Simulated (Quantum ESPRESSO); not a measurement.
TiSe:

```
CELL_PARAMETERS angstrom
0.00000 3.10300 3.10300
3.10300 0.00000 3.10300
3.10300 3.10300 0.00000
ATOMIC_POSITIONS crystal
Ti 0.00000 0.00000 0.00000
Se 0.25000 0.25000 0.25000
```

The cell comes from a database or a generator and needn't be the stable form of this composition.

Base run:

* Program: Quantum ESPRESSO 7.5
* Functional: PBE
* Potentials or basis: SSSP 1.3 efficiency PBE
* Cutoff: 748 eV
* Density cutoff: 5987 eV
* k mesh: 5 × 5 × 5
* Occupations: gaussian, width 0.05 eV
* Spin: collinear spin, ferromagnetic start
* Starting moments: [2.0, 0.0] μB
* Hubbard terms: Ti d U = 7 eV

Its results: band gap on the k mesh none (metal or under the smearing width); pressure -4.1 GPa.

Question: The run is repeated on the same cell with these changes: spin from collinear spin, ferromagnetic start to no spin polarisation; magnetic state asked for from fm to nm. What comes out?

Answer: Band gap on the k mesh none (metal or under the smearing width); pressure -6.2 GPa.

Caveats: U without spin polarisation on a metal has little footing (some runs).

Run times: of two timed runs behind this (PBE+U single point; inputs of 2 atoms), the shorter needed 11 s of wall time and the longer 20 s, on 2 MPI ranks of Arm Neoverse V2. Launch command: `OMP_NUM_THREADS=1 mpirun -n 2 pw.x -nk 2 -in pw.in > pw.out`. The hosts were shared with other jobs, which can slow a run.
